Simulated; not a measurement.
All numbers below come from an electronic-structure code, DFT PBE, scalar-relativistic, plane waves, PAW. All cells share a 420 eV cutoff and Γ-centred k meshes spaced about 0.3 Å⁻¹ or finer (0.25 for metals, 2π included). No spin polarisation.

These are static total energies at zero pressure.

Compare these two cells of Ge7As, each relaxed at this level.

A.

Space group R-3m:H (No. 166). a = 8.178 Å, b = 8.178 Å, c = 20.426 Å, α = 90.00°, β = 90.00°, γ = 120.00°
```csv
atom,site,symmetry,x,y,z
Ge,6c,3m,0.6667,0.3333,0.7716
Ge,18h,.m,0.8323,0.1677,0.7287
Ge,18h,.m,0.1641,0.8359,0.7723
As,6c,3m,0.3333,0.6667,0.7323
```

B.

Space group P-43m (No. 215). a = 5.825 Å, b = 5.825 Å, c = 5.825 Å, α = 90.00°, β = 90.00°, γ = 90.00°
```json
{"atom": "Ge", "site": "4e", "symmetry": ".3m", "x": "0.2538", "y": "0.2538", "z": "0.2538"}
{"atom": "Ge", "site": "3c", "symmetry": "-42.m", "x": "0.0000", "y": "0.5000", "z": "0.5000"}
{"atom": "As", "site": "1a", "symmetry": "-43m", "x": "0.0000", "y": "0.0000", "z": "0.0000"}
```

Question: Which is lower in energy, and by how much?

Answer: They are level within the accuracy (2 meV/atom apart, with A the lower in these runs). A has Ge and As ordered on diamond sites, space group R-3m (No. 166), 24.6 Å³/atom and no gap on its mesh; B has Ge and As ordered on diamond sites, space group P-43m (No. 215), 24.7 Å³/atom and no gap. Counting Ge atoms around As (those within 1.25 times the shortest such distance or 1.15 times the sum of covalent radii), A has As 3 and B has As 4. A and B both hold Ge–Ge bonds in all directions. Even the lower one lies +0.06 eV/atom against the reference forms of the elements (uncorrected), so neither is stable at this level. In A, around Ge on a site of symmetry 3m lie 4 Ge at 2.50–2.52 Å; Ge on a site of symmetry m is surrounded by 4 Ge at 2.50–2.53 Å; around As lie 3 Ge at 2.53 Å and 1 As at 2.68 Å; 1 more site not described. In B, around Ge on a site of symmetry 3m lie 3 Ge at 2.51 Å and 1 As at 2.56 Å; Ge on a site of symmetry -42m is surrounded by 4 Ge at 2.51 Å; As has 4 Ge at 2.56 Å. Both come from trial cells of a structure search, whose lowest cell (P-3m1, 23.8 Å³/atom) lies 51 meV/atom below the lower of the two.

For metals, differences of a few meV/atom aren't resolved. Cells relaxed within their symmetry can be saddle points. Some structure types and database cells were kept out of the candidates from the start, so a known form may be missing.

Timing: 3 of the runs behind this (PBE cell relaxation; inputs of 8 to 16 atoms) took 2.1 to 22 min of wall time each, on one thread of Intel Xeon at 2.5 GHz (Skylake/Cascade Lake). Launch command: `dft run input.yaml --threads 1 --pin off --max-ram 2560MiB --backend cpu --events-out ev --progress --plain --runs-dir out`. The hosts were shared, and the program was a development build.
